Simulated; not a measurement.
A trial structure of TbBe₂H₂ was built thus: random cell by space group and Wyckoff sites (Cmmm, No. 65). The dimensions are guesses.

```xyz
5
Lattice="2.3809 -2.7355 0.0000 2.3809 2.7355 0.0000 0.0000 0.0000 4.4167" Properties=species:S:1:pos:R:3 pbc="T T T"
Tb    2.3809    0.0000    2.2083
Be    1.1904    1.3677    0.0000
Be    1.1904   -1.3677    0.0000
H     2.3809    1.5579    0.0000
H     2.3809   -1.5579    0.0000
```

Computed with DFT PBE, scalar-relativistic, plane waves, PAW, and for the lanthanide a 4f-in-core norm-conserving potential. Cutoff 690 eV, Gaussian smearing, Γ-centred meshes. Cell and atoms relax first on a coarse mesh and then on a finer one. In between, the cell is made exact in the group found at 0.06 Å. In metals the finer mesh still leaves noise of several meV/atom or more. The steps can't lower the symmetry of their start. No spin polarisation.

A guess keeps its type if space group and coordination stay and the shape of the cell changes little (axis ratios within about 15 %, angles within 6°); the volume may change.

Task: Does this structure survive the relaxation?

Result: It doesn't keep its type. The symmetry stays Cmmm (No. 65). The volume per atom grows by 3.1 %, from 11.5 to 11.9 Å³. The shortest distance goes from 1.21 Å (Be–H) to 1.69 Å (Be–H). Counting neighbours within 15 % of an atom's shortest distance, the start has Be 2, H 2, Tb 12 and the end Be 2, H 2, Tb 4. In detail, at the end Tb has 4 H at 2.26 Å and 8 Be at 2.83 Å; around Be lie 2 H at 1.69 Å, 2 Be at 2.20 Å, 4 H at 2.76–2.80 Å and 4 Tb at 2.83 Å; H has 2 Be at 1.69 Å, 2 H at 2.16–2.25 Å and 2 Tb at 2.26 Å.

Space group Cmmm (No. 65). a = 4.407 Å, b = 6.777 Å, c = 3.970 Å, α = 90.00°, β = 90.00°, γ = 90.00°
```json
{"atom": "Tb", "site": "2c", "symmetry": "mmm", "x": "0.5000", "y": "0.0000", "z": "0.5000"}
{"atom": "Be", "site": "4e", "symmetry": "..2/m", "x": "0.2500", "y": "0.7500", "z": "0.0000"}
{"atom": "H", "site": "4g", "symmetry": "2mm", "x": "0.2548", "y": "0.0000", "z": "0.0000"}
```

The zero of energy is the elements' standard structures at the same level (H₂ as a molecule); no fitted shifts are applied.

Task: At what energy does it end?

Result: +0.16 eV/atom. The separate elements lie lower, so it is unstable against them.

The last run used a 10×10×10 mesh for its 5-atom cell and Gaussian smearing of 0.10 eV. With hydrogen, zero-point motion can shift formation energies by some tens of meV/atom. Symmetry constrained the relaxation, so the result can be a saddle point. Another cell of TbBe2H2 relaxed alike, in P-3m1, lies 0.38 eV/atom lower, so this cell isn't the stable form at this level.

The lanthanide is trivalent by construction, without f bands, f moments or other valences. The reference runs of the other elements, and any phases without the lanthanide, used 420 eV, which shifts energies against them by under 10 meV/atom. The lanthanide's reference is the lowest of its hcp, dhcp and fcc cells.

Wall-clock times with 5 atoms in the input, where recorded: PBE single point, 10 s; PBE cell relaxation (3 runs), 2.6 to 3.7 min each. They ran on one thread of Intel Xeon at 2.5 GHz (Skylake/Cascade Lake). Launch command: `dft run input.yaml --threads 1 --pin off --max-ram 2560MiB --backend cpu --events-out ev --progress --plain --runs-dir out`. The times give a sense of scale, and aren't a controlled comparison. The hosts were shared, and the program was a development build.
